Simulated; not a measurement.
input.yaml

```yaml
crystal:
  lattice:
    - [3.7833703043, 0.0, 0.0]
    - [-1.8916851521, 3.2764947954, 0.0]
    - [0.0, 0.0, 6.1090211732]
  atoms:
    - { symbol: La, position: [0.3333333333, 0.6666666667, 0.25] }
    - { symbol: La, position: [0.6666666667, 0.3333333333, 0.75] }
hamiltonian:
  xc: pbe
  pseudopotentials:
    kind: paw_fr
    paw:
      La: "pseudopotentials/La.paw"
basis:
  ecutwfc: 420
  fft_grid_basis: typed
kpoints:
  mp_grid: { grid: [10, 10, 5], shift: [0, 0, 0] }
magnetization:
  noncollinear: true
  spin_orbit: true
scf:
  occupations: { method: fermi_dirac, width: 0.1 }
```

and its output:

```
Engine: dft, x86_64-unknown-linux-gnu
Pseudopotentials: kind: paw_fr
Pseudopotential: La, paw_fr, valence charge 11, recommended cutoff 420 eV (normal) 
Functional definition: PBE
  parameter kappa = 0.804
  parameter beta = 0.06672455060314922
  exchange = pbe_x(kappa = kappa, mu = beta*pi^2/3)
  correlation = pbe_c(beta = beta)
non-collinear run that drives no moment, with spin-orbit: no starting moment large enough to seed its density (crystal.atoms[].spin), no starting occupations that ask for one, no magnetisation constraint and no magnetic field, so the semilocal B_xc is pinned to zero
Crystal: 2 atoms, lattice volume = 75.729 Å³
Basis set: ecut = 420 eV, 1473 PW (Γ)
Bands: 30, of which v1, the nominal top of the filled ones, is band 22 counted from 1 (21 counted from 0)
Symmetry: 24 space group operations + 24 with time reversal
Magnetic group: BNS 194.264 (UNI 1494), of the structure as read, at distance tolerance 4.2e-5 Å
k-points: 42 of 500
Projection manifold: j_resolved (fully-relativistic pseudo-atomic orbitals)
Non-local potential: La, projectors of the file, l = 0: 3, l = 1: 4, l = 2: 4, l = 3: 6
PAW form: soft (Blöchl's): semilocal exchange-correlation on the pseudo side does not see the compensation charge
PAW one-centre angular grid: La, 590 points (default); XC on 64 Gauss nodes
Initial density: superposition of atomic densities (chi_scale 0.1, normalization cell)
Initial wavefunctions: pseudopotential atomic-orbital guess
Functional: x = pbe(κ = 0.804, μ = 0.2195149727645171), c = pbe(β = 0.06672455060314922)
SCF iter   1: F=—  HF=-12510.978564 eV  |F-HF|=—  |Δ(HF+E_count)|=         —  Δρ=2.08e-2  dr2=3.82e-1  dr2_m=0.00e0 (ungated)  ethr=3.10e-3  |M|=0.00e0 ∫|m|=0.00e0 μB  |m|>n=0.0e0 m-floor=0.0e0 τ_xc=0.0e0  β_m=0.30  ⟨swp⟩=5.3  Hψ=4253  notcnv=0
spin=Noncollinear: Kerker preconditioning applied to the charge; magnetization (m_x, m_y, m_z) channels mix plain (no charge-response kernel on spin).
SCF iter   2: F=—  HF=-12510.905250 eV  |F-HF|=—  |Δ(HF+E_count)|=   7.33e-2  Δρ=1.48e-2  dr2=2.01e-1  dr2_m=0.00e0 (ungated)  ethr=1.74e-3  |M|=0.00e0 ∫|m|=0.00e0 μB  |m|>n=0.0e0 m-floor=0.0e0 τ_xc=0.0e0  β_m=0.65  ⟨swp⟩=3.3  Hψ=1027  notcnv=0
SCF iter   3: F=—  HF=-12510.821138 eV  |F-HF|=—  |Δ(HF+E_count)|=   8.41e-2  Δρ=1.70e-3  dr2=2.23e-3  dr2_m=0.00e0 (ungated)  ethr=9.16e-4  |M|=0.00e0 ∫|m|=0.00e0 μB  |m|>n=0.0e0 m-floor=0.0e0 τ_xc=0.0e0  β_m=0.82  ⟨swp⟩=6.8  Hψ=1729  notcnv=0  defer=8
SCF iter   4: F=—  HF=-12510.821833 eV  |F-HF|=—  |Δ(HF+E_count)|=   6.95e-4  Δρ=8.14e-4  dr2=6.85e-4  dr2_m=0.00e0 (ungated)  ethr=1.01e-5  |M|=0.00e0 ∫|m|=0.00e0 μB  |m|>n=0.0e0 m-floor=0.0e0 τ_xc=0.0e0  β_m=0.90  ⟨swp⟩=3.0  Hψ=1455  notcnv=0
SCF iter   5: F=—  HF=-12510.821664 eV  |F-HF|=—  |Δ(HF+E_count)|=   1.69e-4  Δρ=1.35e-4  dr2=1.71e-5  dr2_m=0.00e0 (ungated)  ethr=3.11e-6  |M|=0.00e0 ∫|m|=0.00e0 μB  |m|>n=0.0e0 m-floor=0.0e0 τ_xc=0.0e0  β_m=0.95  ⟨swp⟩=2.9  Hψ=1235  notcnv=0
SCF iter   6: F=—  HF=-12510.821666 eV  |F-HF|=—  |Δ(HF+E_count)|=   1.80e-6  Δρ=3.93e-5  dr2=1.35e-6  dr2_m=0.00e0 (ungated)  ethr=7.76e-8  |M|=0.00e0 ∫|m|=0.00e0 μB  |m|>n=0.0e0 m-floor=0.0e0 τ_xc=0.0e0  β_m=0.97  ⟨swp⟩=2.3  Hψ=1080  notcnv=0
SCF iter   7: F=-12510.821665 eV  HF=-12510.821665 eV  |F-HF|=2.95e-10  |Δ(HF+E_count)|=   3.68e-7  Δρ=4.27e-6  dr2=1.58e-8  dr2_m=0.00e0 (ungated)  ethr=4.55e-10  |M|=0.00e0 ∫|m|=0.00e0 μB  |m|>n=0.0e0 m-floor=0.0e0 τ_xc=0.0e0  ⟨swp⟩=2.0  Hψ=2007  notcnv=0
SCF 1 converged in 7 iterations: F = -12510.821665 eV  dr2 = 1.58e-8
SCF converged after 7 iterations
Magnetization: |M| = 0.0000 μB,  M = (+0.0000, +0.0000, +0.0000) μB
Absolute magnetization: 0.0000 μB (∫|m|)
  site 0: m = (+0.0000, +0.0000, +0.0000) μB, |m| = 0.0000 μB  (R = 1.55 Å)
  site 1: m = (+0.0000, +0.0000, +0.0000) μB, |m| = 0.0000 μB  (R = 1.55 Å)
Free energy (F): -12510.821665 eV
Harris-Foulkes:  -12510.821665 eV  (|F-HF|=2.95e-10)
Internal energy: -12510.692021 eV  (E = F + TS)
E sigma→0 (E₀):  -12510.756843 eV
Entropy (-TS):   -0.129644 eV (-64.822 meV/atom)
Fermi energy:    10.774862 eV
--- Per-component energies (eV) ---
  E_band       = -97.109081
  E_kinetic    = 385.220670
  E_local      = -682.299133  (includes V_loc(G=0)·N_el)
  E_nonlocal   = 189.154199
  E_hartree    = 215.647254
  E_xc         = -277.978972
  E_vxc        = -294.199631  (∫ρ·V_xc dr)
  E_paw        = -10841.879737  (= ΣΔE_a)
  E_vpaw       = -126.277694  (= ΣTr[D̂ρ^β])
  E_aug_tail   = -0.000000  (compensation charges beyond the density's cutoff)
  E_ewald      = -1498.556303
  E_smearing   = -0.129644  (= −TS)
  E_closure    = 0.000000  (closes the sum)
  Σ components = -12510.821665   (vs F -12510.821665, Δ=0.00e0)
```

Timing: the run behind this (2 atoms in its input) took 27 s of wall time on one thread (processor not recorded). The program was a development build.
